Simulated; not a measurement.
**SiS2: what a guessed cell relaxes into**

The task: take a trial cell of SiS2 to zero force and stress.

Program: an electronic-structure code. Level of theory: DFT PBE+D3(BJ), scalar-relativistic, plane waves, PAW. These are calculated values, not measurements.

### Step 1. The system as given

It takes space group P-3m1 (No. 164, trigonal). The conventional cell has a = 3.221 Å, b = 3.221 Å, c = 5.689 Å, α = 90.00°, β = 90.00°, γ = 120.00°. Around Si (site symmetry -3m) lie 6 S at 2.28 Å. S (site symmetry 3m) has 3 Si at 2.28 Å as nearest neighbours.

Structure file:

```cif
data_structure
_symmetry_space_group_name_H-M 'P 1'
_symmetry_Int_Tables_number 1
_cell_length_a 3.2212
_cell_length_b 3.2212
_cell_length_c 5.6888
_cell_angle_alpha 90.000
_cell_angle_beta 90.000
_cell_angle_gamma 120.000
_cell_volume 51.12
loop_
_atom_site_label
_atom_site_type_symbol
_atom_site_fract_x
_atom_site_fract_y
_atom_site_fract_z
_atom_site_occupancy
Si1 Si 0.00000 0.00000 0.50000 1
S1 S 0.33333 0.66667 0.73323 1
S2 S 0.66667 0.33333 0.26677 1
```

Recipe of the guess: close-packed anion layers stacked AB|A, with sites between them filled layer by layer (P-3m1, No. 164). The dimensions are guesses.

### Step 2. Probe: one point on a coarse mesh

input.yaml

```yaml
crystal:
  lattice:
    - [3.22119139, 0.0, 0.0]
    - [-1.6105957, 2.78963358, 0.0]
    - [0.0, 0.0, 5.68876313]
  atoms:
    - { symbol: Si, position: [0.0, 0.0, 0.5] }
    - { symbol: S, position: [0.33333333, 0.66666667, 0.73323179] }
    - { symbol: S, position: [0.66666667, 0.33333333, 0.26676821] }
basis:
  ecutwfc: 420
kpoints:
  mp_grid: { grid: [6, 6, 4] }
hamiltonian:
  xc: pbe
  dispersion: d3bj
scf:
  occupations: { method: gaussian, width: 0.1 }
  lower_state_search: "off"
output:
  forces: true
  stress: true
  eigenvalues: true
```

Run with:

```console
$ dft run input.yaml --threads 1 --pin off --max-ram 2048MiB --backend cpu --events-out ev --progress --plain --runs-dir out
```

What it wrote, shortened:

```text
[...]
SCF converged after 6 iterations
Free energy (F): -2442.532345 eV
[...]
E sigma→0 (E₀):  -2442.532345 eV
Fermi energy:    7.737335 eV
[...]
--- Forces (eV/Å), atoms counted from 1 ---
  atom   1  Si     0.00000000     0.00000000     0.00000000
  atom   2  S     -0.00000000     0.00000000     0.05822729
  atom   3  S     -0.00000000    -0.00000000    -0.05822729
[...]
--- Stress (GPa, compression-positive) ---
        4.401094      -0.000000      -0.000000
       -0.000000       4.401094       0.000000
       -0.000000       0.000000       1.105465
  P = ⅓ Tr σ = 3.3026 GPa (33.026 kbar)
--- Band table (eV; the first three rows and the last of 24) ---
  k-point 0: bands = ["-8.7840", "-5.8571", "0.4802", "6.5625", "6.5625", "6.7251", "6.7251", "6.8826", "11.2754", "11.8111", "12.4619", "12.4619"]
[...]
```

Run time: 1.2 s. Hardware: 1 thread of Intel Xeon Platinum 8488C (Sapphire Rapids), shared host; peak memory 0.35 GiB.

From the probe: pressure 3.3 GPa, largest force 0.06 eV/Å, gap on this mesh 1.32 eV. The relaxation goes to the converged mesh at once.

### Step 3. Relaxation on the finer mesh

input.yaml: that of step 2 with these lines changed.

```diff
@@ -12,3 +12,3 @@
 kpoints:
-  mp_grid: { grid: [6, 6, 4] }
+  mp_grid: { grid: [12, 12, 6] }
 hamiltonian:
@@ -17,4 +17,3 @@
 scf:
-  occupations: { method: gaussian, width: 0.1 }
-  lower_state_search: "off"
+  occupations: { method: gaussian, width: 0.02 }
 output:
@@ -23 +22,6 @@
   eigenvalues: true
+relax:
+  adjacent_minimum: "off"
+  f_tol: 0.01
+  max_steps: 80
+  cell: { stress_tol: 0.05 }
```

Run with:

```console
$ dft run input.yaml --threads 1 --pin off --max-ram 2048MiB --backend cpu --events-out ev --progress --plain --runs-dir out
```

What it wrote:

```text
Warning: RAYON_NUM_THREADS=1 ignored (pool sized by the plan → 1); use --threads N
Engine: dft, x86_64-unknown-linux-gnu
Pseudopotentials: kind: paw
Pseudopotential: Si, paw, valence charge 4, recommended cutoff 420 eV (normal), Si.paw
Pseudopotential: S, paw, valence charge 6, recommended cutoff 420 eV (normal), S.paw
Functional definition: PBE
  parameter kappa = 0.804
  parameter beta = 0.06672455060314922
  exchange = pbe_x(kappa = kappa, mu = beta*pi^2/3)
  correlation = pbe_c(beta = beta)
Crystal: 3 atoms, lattice volume = 51.119 Å³
Basis set: ecut = 420 eV, 1015 PW (Γ), exchange–correlation on 48×48×80 points (8 copies of the dense FFT grid, shifted against one another)
Bands: 12, of which v1, the nominal top of the filled ones, is band 8 counted from 1 (7 counted from 0)
Symmetry: 12 space group operations
Space group: P-3m1 (ITA 164), of the structure as read, at distance tolerance 3.7e-5 Å
k-points: 100 of 864
Non-local potential: Si, projectors of the file, l = 0: 2, l = 1: 2, l = 2: 2
Non-local potential: S, projectors of the file, l = 0: 2, l = 1: 2, l = 2: 2
PAW form: soft (Blöchl's): semilocal exchange-correlation on the pseudo side does not see the compensation charge
PAW one-centre angular grid: Si, 110 points (default); XC on 64 Gauss nodes
PAW one-centre angular grid: S, 110 points (default); XC on 64 Gauss nodes
Initial density: superposition of atomic densities (neutral atoms: chi_scale 0, normalization atom), corrected by the library's trained network
Initial wavefunctions: pseudopotential atomic-orbital guess
Functional: x = pbe(κ = 0.804, μ = 0.2195149727645171), c = pbe(β = 0.06672455060314922)
SCF iter   1: F=—  HF=-2442.548062 eV  |F-HF|=—  |Δ(HF+E_count)|=         —  Δρ=2.01e-3  dr2=1.13e-3  ethr=1.77e-3  ⟨swp⟩=6.5  Hψ=8814  notcnv=0
preconditioner: auto → none  [insulator: Δε(μ)=1.330 eV  Ē_g=11.145 eV  σ=0.020 eV  W_gap=1.00  n_scr=4 (ndim 8)  ℏωp=20.8 eV  f_vac=0.003  D(μ)=0.00/eV (n_scr^D=0)  ε∞_Penn≈4.5]
SCF iter   2: F=—  HF=-2442.546883 eV  |F-HF|=—  |Δ(HF+E_count)|=   1.18e-3  Δρ=1.14e-3  dr2=5.53e-4  ethr=7.05e-6  ⟨swp⟩=2.0  Hψ=3045  notcnv=0
SCF iter   3: F=—  HF=-2442.547087 eV  |F-HF|=—  |Δ(HF+E_count)|=   2.03e-4  Δρ=4.08e-4  dr2=1.30e-4  ethr=3.45e-6  ⟨swp⟩=2.0  Hψ=1680  notcnv=0
SCF iter   4: F=—  HF=-2442.547132 eV  |F-HF|=—  |Δ(HF+E_count)|=   4.51e-5  Δρ=1.04e-4  dr2=1.56e-5  ethr=8.14e-7  ⟨swp⟩=2.7  Hψ=1863  notcnv=0
SCF iter   5: F=—  HF=-2442.547082 eV  |F-HF|=—  |Δ(HF+E_count)|=   5.02e-5  Δρ=1.77e-5  dr2=1.26e-7  ethr=9.73e-8  ⟨swp⟩=2.0  Hψ=1659  notcnv=0
SCF iter   6: F=-2442.547082 eV  HF=-2442.547082 eV  |F-HF|=3.21e-8  |Δ(HF+E_count)|=   1.01e-7  Δρ=4.76e-6  dr2=3.91e-8  ethr=6.25e-10  ⟨swp⟩=6.0  Hψ=6123  notcnv=0
SCF 1 converged in 6 iterations: F = -2442.547082 eV  dr2 = 3.91e-8
relax step   1: F+E_penalty+E_count = -2442.54708174 eV  Δ(F+E_penalty+E_count) = +0.000e0 eV  max|allowed force component| = 8.320e-2 eV/Å  Δτ_max = 0.0000 Å  P = +3.225 GPa  Ω = 51.119 Å³  (6 SCF iters, dr2 threshold 1.00e-7 eV, accepted)
Crystal: 3 atoms, lattice volume = 54.177 Å³
Basis set: ecut = 420 eV, 1075 PW (Γ), exchange–correlation on 48×48×80 points (8 copies of the dense FFT grid, shifted against one another)
Initial density: handed on by an earlier stage of this run
Initial wavefunctions: those handed on with the density
iter 1 solved again at ethr=1.50e-4 eV; its pass at ethr=3.10e-3 eV (dr2=2.40e-2 eV) is discarded
SCF iter   1: F=—  HF=-2442.552578 eV  |F-HF|=—  |Δ(HF+E_count)|=         —  Δρ=5.20e-3  dr2=2.30e-2  ethr=1.50e-4  ⟨swp⟩=1.0  Hψ=9961  notcnv=0
preconditioner: auto → none  [insulator: Δε(μ)=1.327 eV  Ē_g=11.002 eV  σ=0.020 eV  W_gap=1.00  n_scr=10 (ndim 8)  ℏωp=20.2 eV  f_vac=0.010  D(μ)=0.00/eV (n_scr^D=0)  ε∞_Penn≈4.4]
SCF iter   2: F=—  HF=-2442.547186 eV  |F-HF|=—  |Δ(HF+E_count)|=   5.39e-3  Δρ=2.76e-3  dr2=7.03e-3  ethr=1.43e-4  ⟨swp⟩=2.9  Hψ=2308  notcnv=0
SCF iter   3: F=—  HF=-2442.545825 eV  |F-HF|=—  |Δ(HF+E_count)|=   1.36e-3  Δρ=1.19e-3  dr2=1.15e-3  ethr=4.39e-5  ⟨swp⟩=2.9  Hψ=2255  notcnv=0
SCF iter   4: F=—  HF=-2442.545651 eV  |F-HF|=—  |Δ(HF+E_count)|=   1.74e-4  Δρ=5.48e-4  dr2=2.58e-4  ethr=7.16e-6  ⟨swp⟩=2.0  Hψ=1716  notcnv=0
SCF iter   5: F=—  HF=-2442.545662 eV  |F-HF|=—  |Δ(HF+E_count)|=   1.05e-5  Δρ=1.34e-4  dr2=1.09e-5  ethr=1.61e-6  ⟨swp⟩=2.1  Hψ=1658  notcnv=0
SCF iter   6: F=-2442.545662 eV  HF=-2442.545662 eV  |F-HF|=1.20e-8  |Δ(HF+E_count)|=   5.17e-7  Δρ=1.57e-5  dr2=1.19e-7  ethr=1.87e-9  ⟨swp⟩=5.0  Hψ=7376  notcnv=0
SCF 2 converged in 6 iterations: F = -2442.545662 eV  dr2 = 1.19e-7
relax step   2: F+E_penalty+E_count = -2442.54566231 eV  Δ(F+E_penalty+E_count) = +1.419e-3 eV  max|allowed force component| = 5.154e-1 eV/Å  Δτ_max = 0.0575 Å  P = +0.666 GPa  Ω = 54.177 Å³  energy of the carried Pulay correction = -2.566e-4 eV  (6 SCF iters, dr2 threshold 3.00e-7 eV, rejected (line search))
Crystal: 3 atoms, lattice volume = 52.351 Å³
Basis set: ecut = 420 eV, 1051 PW (Γ), exchange–correlation on 48×48×80 points (8 copies of the dense FFT grid, shifted against one another)
iter 1 solved again at ethr=5.34e-5 eV; its pass at ethr=3.10e-3 eV (dr2=8.54e-3 eV) is discarded
SCF iter   1: F=—  HF=-2442.567778 eV  |F-HF|=—  |Δ(HF+E_count)|=         —  Δρ=3.93e-3  dr2=8.88e-3  ethr=5.34e-5  ⟨swp⟩=1.5  Hψ=9719  notcnv=0
preconditioner: auto → none  [insulator: Δε(μ)=1.368 eV  Ē_g=11.034 eV  σ=0.020 eV  W_gap=1.00  n_scr=10 (ndim 8)  ℏωp=20.5 eV  f_vac=0.001  D(μ)=0.00/eV (n_scr^D=0)  ε∞_Penn≈4.5]
SCF iter   2: F=—  HF=-2442.565351 eV  |F-HF|=—  |Δ(HF+E_count)|=   2.43e-3  Δρ=1.81e-3  dr2=1.65e-3  ethr=5.34e-5  ⟨swp⟩=2.1  Hψ=2104  notcnv=0
SCF iter   3: F=—  HF=-2442.565049 eV  |F-HF|=—  |Δ(HF+E_count)|=   3.01e-4  Δρ=6.89e-4  dr2=2.41e-4  ethr=1.03e-5  ⟨swp⟩=2.2  Hψ=1843  notcnv=0
SCF iter   4: F=—  HF=-2442.565017 eV  |F-HF|=—  |Δ(HF+E_count)|=   3.21e-5  Δρ=1.54e-4  dr2=7.26e-6  ethr=1.51e-6  ⟨swp⟩=2.2  Hψ=1778  notcnv=0
SCF iter   5: F=—  HF=-2442.564980 eV  |F-HF|=—  |Δ(HF+E_count)|=   3.68e-5  Δρ=8.07e-6  dr2=1.94e-8  ethr=4.54e-8  ⟨swp⟩=2.5  Hψ=1992  notcnv=0
SCF iter   6: F=—  HF=-2442.564980 eV  |F-HF|=—  |Δ(HF+E_count)|=   1.51e-7  Δρ=1.47e-6  dr2=7.14e-10  ethr=1.21e-10  ⟨swp⟩=2.1  Hψ=1797  notcnv=0
SCF iter   7: F=-2442.564980 eV  HF=-2442.564980 eV  |F-HF|=5.46e-12  |Δ(HF+E_count)|=   1.38e-9  Δρ=1.58e-7  dr2=1.83e-11  ethr=1.00e-12  ⟨swp⟩=7.0  Hψ=6082  notcnv=0
SCF 3 converged in 7 iterations: F = -2442.564980 eV  dr2 = 1.83e-11
relax step   3: F+E_penalty+E_count = -2442.56498015 eV  Δ(F+E_penalty+E_count) = -1.790e-2 eV  max|allowed force component| = 1.469e-2 eV/Å  Δτ_max = 0.0061 Å  P = +0.864 GPa  Ω = 52.351 Å³  energy of the carried Pulay correction = -1.052e-4 eV  (7 SCF iters, accepted)
Crystal: 3 atoms, lattice volume = 53.087 Å³
iter 1 solved again at ethr=5.71e-6 eV; its pass at ethr=3.10e-3 eV (dr2=9.14e-4 eV) is discarded
SCF iter   1: F=—  HF=-2442.566898 eV  |F-HF|=—  |Δ(HF+E_count)|=         —  Δρ=9.78e-4  dr2=8.65e-4  ethr=5.71e-6  ⟨swp⟩=2.6  Hψ=9222  notcnv=0
preconditioner: auto → none  [insulator: Δε(μ)=1.359 eV  Ē_g=10.987 eV  σ=0.020 eV  W_gap=1.00  n_scr=10 (ndim 8)  ℏωp=20.4 eV  f_vac=0.004  D(μ)=0.00/eV (n_scr^D=0)  ε∞_Penn≈4.4]
SCF iter   2: F=—  HF=-2442.566699 eV  |F-HF|=—  |Δ(HF+E_count)|=   1.99e-4  Δρ=4.61e-4  dr2=1.60e-4  ethr=5.40e-6  ⟨swp⟩=2.0  Hψ=1697  notcnv=0
SCF iter   3: F=—  HF=-2442.566669 eV  |F-HF|=—  |Δ(HF+E_count)|=   2.95e-5  Δρ=2.17e-4  dr2=1.87e-5  ethr=1.00e-6  ⟨swp⟩=2.0  Hψ=1675  notcnv=0
SCF iter   4: F=—  HF=-2442.566670 eV  |F-HF|=—  |Δ(HF+E_count)|=   6.08e-7  Δρ=6.53e-5  dr2=1.67e-6  ethr=1.17e-7  ⟨swp⟩=2.1  Hψ=2003  notcnv=0
iter 5 did not close the SCF: its close was put off for the readings that it lacked (scf_convergence_deferred on its scf_iter line)
SCF iter   5: F=-2442.566670 eV  HF=-2442.566670 eV  |F-HF|=1.03e-8  |Δ(HF+E_count)|=   3.51e-7  Δρ=8.63e-6  dr2=2.91e-8  ethr=1.04e-8  ⟨swp⟩=2.8  Hψ=2067  notcnv=0
SCF iter   6: F=-2442.566670 eV  HF=-2442.566670 eV  |F-HF|=3.66e-10  |Δ(HF+E_count)|=   1.44e-8  Δρ=7.34e-7  dr2=2.55e-10  ethr=1.82e-10  ⟨swp⟩=2.0  Hψ=4175  notcnv=0
SCF 4 converged in 6 iterations: F = -2442.566670 eV  dr2 = 2.55e-10
relax step   4: F+E_penalty+E_count = -2442.56667037 eV  Δ(F+E_penalty+E_count) = -1.690e-3 eV  max|allowed force component| = 7.413e-3 eV/Å  Δτ_max = 0.0102 Å  P = +0.081 GPa  Ω = 53.087 Å³  energy of the carried Pulay correction = -1.668e-4 eV  (6 SCF iters, dr2 threshold 3.00e-7 eV, accepted)
Crystal: 3 atoms, lattice volume = 53.188 Å³
iter 1 solved again at ethr=6.86e-8 eV; its pass at ethr=3.10e-3 eV (dr2=1.10e-5 eV) is discarded
SCF iter   1: F=—  HF=-2442.566687 eV  |F-HF|=—  |Δ(HF+E_count)|=         —  Δρ=1.41e-4  dr2=1.05e-5  ethr=6.86e-8  ⟨swp⟩=3.0  Hψ=9308  notcnv=0
preconditioner: auto → none  [insulator: Δε(μ)=1.361 eV  Ē_g=10.984 eV  σ=0.020 eV  W_gap=1.00  n_scr=10 (ndim 8)  ℏωp=20.4 eV  f_vac=0.004  D(μ)=0.00/eV (n_scr^D=0)  ε∞_Penn≈4.4]
SCF iter   2: F=—  HF=-2442.566688 eV  |F-HF|=—  |Δ(HF+E_count)|=   9.26e-7  Δρ=6.70e-5  dr2=2.23e-6  ethr=6.56e-8  ⟨swp⟩=2.0  Hψ=1710  notcnv=0
SCF iter   3: F=—  HF=-2442.566687 eV  |F-HF|=—  |Δ(HF+E_count)|=   1.11e-7  Δρ=3.05e-5  dr2=3.71e-7  ethr=1.40e-8  ⟨swp⟩=2.0  Hψ=1676  notcnv=0
iter 4 did not close the SCF: its close was put off for the readings that it lacked (scf_convergence_deferred on its scf_iter line)
SCF iter   4: F=-2442.566687 eV  HF=-2442.566687 eV  |F-HF|=3.99e-9  |Δ(HF+E_count)|=   4.81e-8  Δρ=4.03e-6  dr2=5.71e-9  ethr=2.32e-9  ⟨swp⟩=2.6  Hψ=1913  notcnv=0
iter 5 did not close the SCF: its close was put off for the readings that it lacked (scf_convergence_deferred on its scf_iter line)
SCF iter   5: F=-2442.566687 eV  HF=-2442.566687 eV  |F-HF|=6.28e-11  |Δ(HF+E_count)|=   4.92e-9  Δρ=4.81e-7  dr2=7.84e-11  ethr=3.57e-11  ⟨swp⟩=2.3  Hψ=1961  notcnv=0
SCF iter   6: F=-2442.566687 eV  HF=-2442.566687 eV  |F-HF|=5.00e-12  |Δ(HF+E_count)|=  9.32e-11  Δρ=8.92e-8  dr2=2.23e-12  ethr=1.00e-12  ⟨swp⟩=1.2  Hψ=3462  notcnv=0
SCF 5 converged in 6 iterations: F = -2442.566687 eV  dr2 = 2.23e-12
relax step   5: F+E_penalty+E_count = -2442.56668749 eV  Δ(F+E_penalty+E_count) = -1.712e-5 eV  max|allowed force component| = 6.239e-4 eV/Å  Δτ_max = 0.0015 Å  P = -0.002 GPa  Ω = 53.188 Å³  energy of the carried Pulay correction = -1.752e-4 eV  (6 SCF iters, dr2 threshold 3.79e-8 eV, accepted)
Initial wavefunctions: pseudopotential atomic-orbital guess (no wavefunctions were taken with the density)
iter 1 solved again at ethr=1.02e-6 eV; its pass at ethr=3.10e-3 eV (dr2=1.64e-4 eV) is discarded
SCF iter   1: F=—  HF=-2442.566900 eV  |F-HF|=—  |Δ(HF+E_count)|=         —  Δρ=1.90e-5  dr2=1.77e-8  ethr=1.02e-6  ⟨swp⟩=3.3  Hψ=12282  notcnv=0
eigensolver tolerance schedule: the retry pair's looser diagonalisation over-reported the residual by 9257.39 of it (diagonalisation noise at an unbounded share of the residual, at the tolerance the schedule requests for it); recorded, not acted on — ethr = c·dr2/N_el stays at c = 1.0e-1
preconditioner: auto → none  [insulator: Δε(μ)=1.362 eV  Ē_g=10.984 eV  σ=0.020 eV  W_gap=1.00  n_scr=10 (ndim 8)  ℏωp=20.4 eV  f_vac=0.004  D(μ)=0.00/eV (n_scr^D=0)  ε∞_Penn≈4.4]
SCF iter   2: F=—  HF=-2442.566903 eV  |F-HF|=—  |Δ(HF+E_count)|=   2.81e-6  Δρ=9.88e-6  dr2=4.59e-9  ethr=1.11e-10  ⟨swp⟩=2.9  Hψ=2477  notcnv=0
SCF iter   3: F=—  HF=-2442.566903 eV  |F-HF|=—  |Δ(HF+E_count)|=   1.11e-7  Δρ=7.71e-7  dr2=4.42e-10  ethr=2.87e-11  ⟨swp⟩=2.0  Hψ=2000  notcnv=0
SCF iter   4: F=—  HF=-2442.566903 eV  |F-HF|=—  |Δ(HF+E_count)|=  7.00e-11  Δρ=2.94e-7  dr2=9.34e-11  ethr=2.76e-12  ⟨swp⟩=2.1  Hψ=1742  notcnv=0
iter 5 did not close the SCF: its close was put off for the readings that it lacked (scf_convergence_deferred on its scf_iter line)
SCF iter   5: F=-2442.566903 eV  HF=-2442.566903 eV  |F-HF|=4.55e-13  |Δ(HF+E_count)|=  1.82e-12  Δρ=1.40e-7  dr2=4.82e-12  ethr=1.00e-12  ⟨swp⟩=2.1  Hψ=1655  notcnv=0
SCF iter   6: F=-2442.566903 eV  HF=-2442.566903 eV  |F-HF|=9.09e-13  |Δ(HF+E_count)|=  1.82e-12  Δρ=1.40e-8  dr2=1.35e-13  ethr=1.00e-12  ⟨swp⟩=4.2  Hψ=5184  notcnv=0
SCF 6 converged in 6 iterations: F = -2442.566903 eV  dr2 = 1.35e-13
relax step   6: F+E_penalty+E_count = -2442.56690318 eV  Δ(F+E_penalty+E_count) = -2.157e-4 eV  max|allowed force component| = 7.233e-4 eV/Å  Δτ_max = 0.0000 Å  P = +0.004 GPa  Ω = 53.188 Å³  stress off target by 7.65e-3 GPa  SCF on the basis re-selected at this cell (its energy is not comparable with the rows above)  (6 SCF iters)
basis re-selected at this cell: Δ(F+E_penalty+E_count) = -2.157e-4 eV, ΔP = +0.006 GPa vs the last step (what re-selecting the basis moved, of the pressure what is left beyond the Pulay correction that the steps carried, after the strain that the cell walked since its last selection, with what the two solves' SCF thresholds leave and, on support functions, any second-order correction that the steps lacked; it is no measure of the basis error at this ecutwfc). This SCF's stress stands 7.65e-3 GPa from its target on what of the cell is left free (relax.cell.stress_tol is 5.00e-2 GPa) and its largest allowed force component is 7.23e-4 eV/Å (relax.f_tol is 1.00e-2 eV/Å): within both
SCF converged after 6 iterations
Free energy (F): -2442.566903 eV
Harris-Foulkes:  -2442.566903 eV  (|F-HF|=9.09e-13)
Internal energy: -2442.566903 eV  (E = F + TS)
E sigma→0 (E₀):  -2442.566903 eV
Fermi energy:    7.155083 eV
--- Per-component energies (eV) ---
  E_band       = 13.516013
  E_kinetic    = 260.297232
  E_local      = -284.599401  (includes V_loc(G=0)·N_el)
  E_nonlocal   = 80.620150
  E_hartree    = 97.118354
  E_xc         = -251.547552
  E_vxc        = -224.668764  (∫ρ·V_xc dr)
  E_paw        = -1713.256319  (= ΣΔE_a)
  E_vpaw       = -12.369915  (= ΣTr[D̂ρ^β])
  E_aug_tail   = 0.000008  (compensation charges beyond the density's cutoff)
  E_ewald      = -630.165349
  E_disp       = -1.034025  (pairwise vdW)
  E_smearing   = -0.000000  (= −TS)
  E_closure    = -0.000000  (closes the sum)
  Σ components = -2442.566903   (vs F -2442.566903, Δ=0.00e0)
--- Forces (eV/Å), atoms counted from 1 ---
  atom   1  Si    -0.00000000    -0.00000000     0.00000000
  atom   2  S     -0.00000000    -0.00000000    -0.00072335
  atom   3  S      0.00000000     0.00000000     0.00072335
  max |Σ_I F_I| component: 5.30e-31 eV/Å
--- Stress (GPa, compression-positive) ---
        0.001857      -0.000000      -0.000000
        0.000000       0.001857      -0.000000
       -0.000000      -0.000000       0.007649
  P = ⅓ Tr σ = 0.0038 GPa (0.038 kbar)
--- Band table (eV; the first three rows and the last of 100) ---
  k-point 0: bands = ["-9.0381", "-6.1898", "0.2268", "5.9620", "5.9620", "6.0894", "6.0894", "6.4056", "10.3444", "11.0501", "11.7846", "11.7846"]
  k-point 1: bands = ["-9.0117", "-6.2734", "0.4892", "5.8753", "5.9733", "5.9733", "6.0850", "6.0850", "10.5363", "11.0638", "11.7312", "11.7312"]
  k-point 2: bands = ["-8.9557", "-6.4374", "1.1266", "4.8321", "6.0011", "6.0011", "6.0711", "6.0711", "10.7745", "11.0928", "11.6293", "11.6293"]
  k-point 99: bands = ["-5.4313", "-5.4313", "-1.7148", "1.3054", "1.3054", "1.8440", "5.7248", "5.7248", "10.1503", "12.1785", "12.1785", "13.5378"]
--- Relaxed structure (5 steps of the walk, 4 accepted, 1 SCFs on fresh bases) ---
  F+E_penalty+E_count = -2442.56690318 eV   max|allowed force component| = 7.233e-4 eV/Å   (the final SCF, on the basis selected at the relaxed cell)
  cell:  # Å, volume = 53.1875 Å³
    - [3.2681240755872834, 2.9288111749691945e-9, 1.0475629695592406e-17]
    - [-1.6340620403300665, 2.8302784707137167, -7.856722271016786e-18]
    - [1.8500414509426762e-17, -5.3406096292257214e-18, 5.7501897917285225]
  atoms:
    - { symbol: Si, position: [3.851859888774472e-34, 1.925929944387236e-34, 0.49999999999999994] }
    - { symbol: S, position: [0.33333333333333326, 0.6666666666666666, 0.7300845324484342] }
    - { symbol: S, position: [0.6666666666666666, 0.3333333333333333, 0.2699154675515659] }
```

Run time: 22 s. Hardware: 1 thread of Intel Xeon Platinum 8488C (Sapphire Rapids), shared host; peak memory 0.42 GiB.

Relaxation path:

| step | E - E(step 1) (eV/cell) | largest force component (eV/Å) | pressure (GPa) | volume (Å³) |
| --- | --- | --- | --- | --- |
| 1 | 0.0000 | 0.0832 | 3.22 | 51.12 |
| 2 | 0.0014 | 0.5154 | 0.67 | 54.18 |
| 3 | -0.0179 | 0.0147 | 0.86 | 52.35 |
| 4 | -0.0196 | 0.0074 | 0.08 | 53.09 |
| 5 | -0.0196 | 0.0006 | 0.00 | 53.19 |
| 6 | -0.0198 | 0.0007 | 0.00 | 53.19 |

Step 1 is the start. Step 6 repeats the geometry before it on a plane-wave basis chosen anew for that cell, so its energy need not be comparable with the rows above. Step 2 was tried and not accepted.

|  | before | after | change |
| --- | --- | --- | --- |
| a (Å) | 3.221 | 3.268 | +1.5 % |
| b (Å) | 3.221 | 3.268 | +1.5 % |
| c (Å) | 5.689 | 5.750 | +1.1 % |
| volume (Å³/atom) | 17.04 | 17.73 | +4.0 % |
| shortest distance (Å) | 2.285 | 2.304 | +0.9 % |
| space group (0.01 Å) | P-3m1 | P-3m1 | same |

Forces and stress were held to the start's 12 operations: a distortion of lower symmetry was not tested.

### Step 4. Outcome

| quantity | value |
| --- | --- |
| symmetry at the end (tolerance 0.02 Å) | space group P-3m1 (No. 164) |
| conventional cell | a = 3.268 Å, b = 3.268 Å, c = 5.750 Å, α = 90.00°, β = 90.00°, γ = 120.00° |
| volume | 17.73 Å³/atom |
| energy over the elements | -0.65 eV/atom |
| gap on the mesh | 1.36 eV |

The space group P-3m1 (No. 164) is kept, and the volume per atom grows by 4.0 % from the first guess. A negative formation energy is needed for stability but isn't enough; other structures and compounds were not set against it here. No finished test with a distortion of lower symmetry is shown, so the end may be a saddle point.
